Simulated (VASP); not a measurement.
# BNH₆: training a force field on the fly

BNH₆, molecule in box, 8 atoms in the cell. PBE, machine-learned force field trained on the fly; PAW potentials B, N, H (PBE set).

## Input

INCAR.step1:
```
SYSTEM = BH6N
PREC     = Normal         ! precision mode
ENCUT    = 400            ! plane-wave cutoff, eV
EDIFF    = 1E-5           ! SCF threshold, eV
LREAL    = .False.        ! projectors in reciprocal space
ALGO     = Fast           ! electronic algorithm
NELMIN   = 4            
NELM     = 100            ! most SCF steps
ISYM     = 0            
ISMEAR   = 0              ! smearing method
SIGMA    = 0.05           ! smearing width, eV
LWAVE    = .False.        ! write WAVECAR
LCHARG   = .False.        ! write CHGCAR
IBRION   = 0              ! ionic algorithm
ISIF     = 2              ! what is computed and relaxed
TEBEG    = 300          
POTIM    = 0.7            ! step
RANDOM_SEED= 441466 0 0   
MDALGO   = 1            
ANDERSEN_PROB= 0.1          
NSW      = 160            ! ionic steps
ML_LMLFF = .True.       
ML_MODE  = train        
ML_CTIFOR= 1E-6         
ML_WTSIF = 1E-10        
ML_NMDINT= 1            
ML_ICRITERIA= 0             
```

INCAR.step2, as INCAR.step1 but for:
```
- TEBEG = 300
- RANDOM_SEED = 441466 0 0
- MDALGO = 1
- ANDERSEN_PROB = 0.1
- NSW = 160
- ML_CTIFOR = 1E-6
- ML_NMDINT = 1
- ML_ICRITERIA = 0
+ TEBEG = 180
+ RANDOM_SEED = 828215 0 0
+ MDALGO = 3
+ LANGEVIN_GAMMA = 10 10 10
+ NSW = 2000
+ TEEND = 375
+ ML_CTIFOR = 0.02
+ ML_NMDINT = 2
```

INCAR.step3:
```
SYSTEM = BH6N
PREC     = Normal         ! precision mode
ENCUT    = 400            ! plane-wave cutoff, eV
EDIFF    = 1E-5           ! SCF threshold, eV
LREAL    = .False.        ! projectors in reciprocal space
ALGO     = Fast           ! electronic algorithm
NELMIN   = 4            
NELM     = 100            ! most SCF steps
ISYM     = 0            
ISMEAR   = 0              ! smearing method
SIGMA    = 0.05           ! smearing width, eV
LWAVE    = .False.        ! write WAVECAR
LCHARG   = .False.        ! write CHGCAR
ML_LMLFF = .True.       
ML_MODE  = refit        
ML_WTSIF = 1E-10         
```

INCAR.step4:
```
SYSTEM = BH6N
PREC     = Normal         ! precision mode
ENCUT    = 400            ! plane-wave cutoff, eV
ISYM     = 0            
ISMEAR   = 0              ! smearing method
SIGMA    = 0.05           ! smearing width, eV
LWAVE    = .False.        ! write WAVECAR
LCHARG   = .False.        ! write CHGCAR
ML_LMLFF = .True.       
ML_MODE  = run          
NWRITE   = 2            
IBRION   = -1             ! ionic algorithm
NSW      = 0              ! ionic steps
```

INCAR.step5:
```
SYSTEM = BH6N
PREC     = Normal         ! precision mode
ENCUT    = 400            ! plane-wave cutoff, eV
EDIFF    = 1E-5           ! SCF threshold, eV
LREAL    = .False.        ! projectors in reciprocal space
ALGO     = Fast           ! electronic algorithm
NELMIN   = 4            
NELM     = 100            ! most SCF steps
ISYM     = 0            
ISMEAR   = 0              ! smearing method
SIGMA    = 0.05           ! smearing width, eV
LWAVE    = .False.        ! write WAVECAR
LCHARG   = .False.        ! write CHGCAR
```

INCAR.step6:
```
SYSTEM = BH6N
PREC     = Normal         ! precision mode
ENCUT    = 400            ! plane-wave cutoff, eV
ISYM     = 0            
ISMEAR   = 0              ! smearing method
SIGMA    = 0.05           ! smearing width, eV
LWAVE    = .False.        ! write WAVECAR
LCHARG   = .False.        ! write CHGCAR
ML_LMLFF = .True.       
ML_MODE  = run          
NWRITE   = 0            
IBRION   = 2              ! ionic algorithm
NSW      = 300            ! ionic steps
EDIFFG   = -2E-4          ! ionic threshold
ISIF     = 2              ! what is computed and relaxed
```

KPOINTS:
```
k-points
0
Gamma
  1 1 1
```

POSCAR.step1:
```
BH6N
1.0
    8.5000000000      0.0000000000      0.0000000000
    0.0000000000      8.5000000000      0.0000000000
    0.0000000000      0.0000000000      9.0000000000
B N H
1 1 6
Direct
    0.4878470600      0.5218529500      0.4184166700
    0.5346470600      0.4623352900      0.5858722300
    0.5011529400      0.4066529500      0.3400166700
    0.3535764700      0.5687823500      0.4282166700
    0.5814588200      0.6248882400      0.3891944500
    0.5269176400      0.5519941200      0.6599833300
    0.6464235300      0.4204294100      0.5884944500
    0.4616470600      0.3751117600      0.6201833300
```

Commands (each step's output is kept before the next begins):
```
cat potpaw_PBE.64/B/POTCAR potpaw_PBE.64/N/POTCAR potpaw_PBE.64/H/POTCAR > POTCAR
cp INCAR.step1 INCAR
cp POSCAR.step1 POSCAR
mpirun -np 4 vasp_gam > vasp.out
cp ML_ABN ../ML_AB
cp CONTCAR POSCAR
cp ../ML_AB ML_AB
cp INCAR.step2 INCAR
mpirun -np 4 vasp_gam > vasp.out
cp ML_ABN ../ML_AB
cp CONTCAR POSCAR
cp ../ML_AB ML_AB
cp INCAR.step3 INCAR
mpirun -np 4 vasp_gam > vasp.out
cp ML_FFN ../ML_FF
cp ../ML_FF ML_FF
rm ML_AB
cp INCAR.step4 INCAR
mpirun -np 4 vasp_gam > vasp.out
cp INCAR.step5 INCAR
mpirun -np 4 vasp_gam > vasp.out
cp INCAR.step6 INCAR
cp POSCAR.step1 POSCAR
mpirun -np 4 vasp_gam > vasp.out
cp CONTCAR ../POSCAR.min
cp CONTCAR POSCAR
cp INCAR.step5 INCAR
mpirun -np 4 vasp_gam > vasp.out
cp INCAR.step4 INCAR
mpirun -np 4 vasp_gam > vasp.out
```

## Result

- Force error of the fit (eV/Å): 0.007
- Energy error of the fit (eV/atom): 0.0001
- DFT steps: 180

The training runs are MD at 180 to 375 K, 1.5 ps in all.

Between the last frame of the training run and the structure relaxed on the force field, the force field gives 0.305 eV and DFT 0.310 eV.

ML_LOGFILE.step1:
```
# STATUS This line describes the overall status of each step.
# STATUS
# STATUS nstep ..... MD time step or input structure counter
# STATUS state ..... One-word description of step action
# STATUS             - "accurate"  (1) : Errors are low, force field is used
# STATUS             - "threshold" (2) : Errors exceeded threshold, structure is sampled from ab initio
# STATUS             - "learning"  (3) : Stored configurations are used for training force field
# STATUS             - "critical"  (4) : Errors are high, ab initio sampling and learning is enforced
# STATUS             - "predict"   (5) : Force field is used in prediction mode only, no error checking
# STATUS             - "predfast"  (6) : Prediction mode only, no error checking, no error estimates
# STATUS             - "interval"  (7) : Errors exceeded threshold, but too close to last sampling (ML_NMDINT)
# STATUS is ........ Integer representation of above one-word description (integer in parenthesis)
# STATUS doabin .... Perform ab initio calculation (T/F)
# STATUS iff ....... Force field available (T/F, False after startup hints to possible convergence problems)
[... 34 lines left out ...]
BEEF                  157   6.14336628E-06   6.32691113E-03   2.93687471E-03   1.00000000E-06   8.91938913E-02   5.52064640E-02
BEEF                  158   6.43117542E-06   6.97199953E-03   3.18240763E-03   1.00000000E-06   9.46542410E-02   5.78862859E-02
BEEF                  159   6.52539741E-06   7.27133698E-03   3.32137762E-03   1.00000000E-06   9.59467420E-02   5.83657933E-02
BEEF                  160   6.57176320E-06   7.24809197E-03   3.37228536E-03   1.00000000E-06   9.55504564E-02   5.78704959E-02
ERR                   157   1.17762743E-04   1.28464170E-02   1.41660516E+00
ERR                   158   1.21663240E-04   1.31302670E-02   1.39815280E+00
ERR                   159   1.18577628E-04   1.30656721E-02   1.36715138E+00
ERR                   160   1.20314194E-04   1.31009601E-02   1.37140055E+00
```

ML_LOGFILE.step2:
```
# STATUS This line describes the overall status of each step.
# STATUS
# STATUS nstep ..... MD time step or input structure counter
# STATUS state ..... One-word description of step action
# STATUS             - "accurate"  (1) : Errors are low, force field is used
# STATUS             - "threshold" (2) : Errors exceeded threshold, structure is sampled from ab initio
# STATUS             - "learning"  (3) : Stored configurations are used for training force field
# STATUS             - "critical"  (4) : Errors are high, ab initio sampling and learning is enforced
# STATUS             - "predict"   (5) : Force field is used in prediction mode only, no error checking
# STATUS             - "predfast"  (6) : Prediction mode only, no error checking, no error estimates
# STATUS             - "interval"  (7) : Errors exceeded threshold, but too close to last sampling (ML_NMDINT)
# STATUS is ........ Integer representation of above one-word description (integer in parenthesis)
# STATUS doabin .... Perform ab initio calculation (T/F)
# STATUS iff ....... Force field available (T/F, False after startup hints to possible convergence problems)
[... 34 lines left out ...]
BEEF                 1997   3.54152962E-05   8.69302768E-03   4.28800354E-03   2.00000000E-02   1.24167555E-01   6.43022488E-02
BEEF                 1998   3.44962681E-05   8.89865586E-03   4.42675201E-03   2.00000000E-02   1.21271832E-01   6.36120826E-02
BEEF                 1999   3.33660442E-05   9.87244321E-03   4.61304340E-03   2.00000000E-02   1.17712287E-01   6.25031219E-02
BEEF                 2000   3.11003457E-05   1.03696126E-02   4.60808318E-03   2.00000000E-02   1.11926446E-01   6.02321740E-02
ERR                   505   1.48555577E-04   1.39178098E-02   1.42359002E+00
ERR                   734   1.48075215E-04   1.40615165E-02   1.35727166E+00
ERR                  1611   1.56194723E-04   1.45693942E-02   1.32942624E+00
ERR                  2000   1.61629171E-04   1.44189764E-02   1.26323989E+00
```

ML_LOGFILE.step3:
```
# STATUS This line describes the overall status of each step.
# STATUS
# STATUS nstep ..... MD time step or input structure counter
# STATUS state ..... One-word description of step action
# STATUS             - "accurate"  (1) : Errors are low, force field is used
# STATUS             - "threshold" (2) : Errors exceeded threshold, structure is sampled from ab initio
# STATUS             - "learning"  (3) : Stored configurations are used for training force field
# STATUS             - "critical"  (4) : Errors are high, ab initio sampling and learning is enforced
# STATUS             - "predict"   (5) : Force field is used in prediction mode only, no error checking
# STATUS             - "predfast"  (6) : Prediction mode only, no error checking, no error estimates
# STATUS             - "interval"  (7) : Errors exceeded threshold, but too close to last sampling (ML_NMDINT)
# STATUS is ........ Integer representation of above one-word description (integer in parenthesis)
# STATUS doabin .... Perform ab initio calculation (T/F)
# STATUS iff ....... Force field available (T/F, False after startup hints to possible convergence problems)
[... 20 lines left out ...]
# BEEF bee_ave_stress ... Bayesian error estimate of stresses (average) (kB)
# BEEF              nstep       bee_energy    bee_max_force    bee_ave_force        threshold   bee_max_stress   bee_ave_stress
# BEEF                  2                3                4                5                6                7                8
# SPRSC This line shows the results of sparsification regarding the number
# SPRSC of reference structures and local reference configurations.
# SPRSC
STATUS                  0  learning  3      T      F         0         0
STATUS                  1  accurate  1      F      T         1         1
SPRSC                   0       179       179 B         61        61 N         58        58 H        289       289
ERR                     0   7.70038198E-05   7.27820436E-03   1.52746589E+00
```

Limits: the nuclei move classically.

VASP 6.6.1 took 245 s on 4 cores (Intel Xeon Platinum 8488C (Sapphire Rapids)), a shared host.
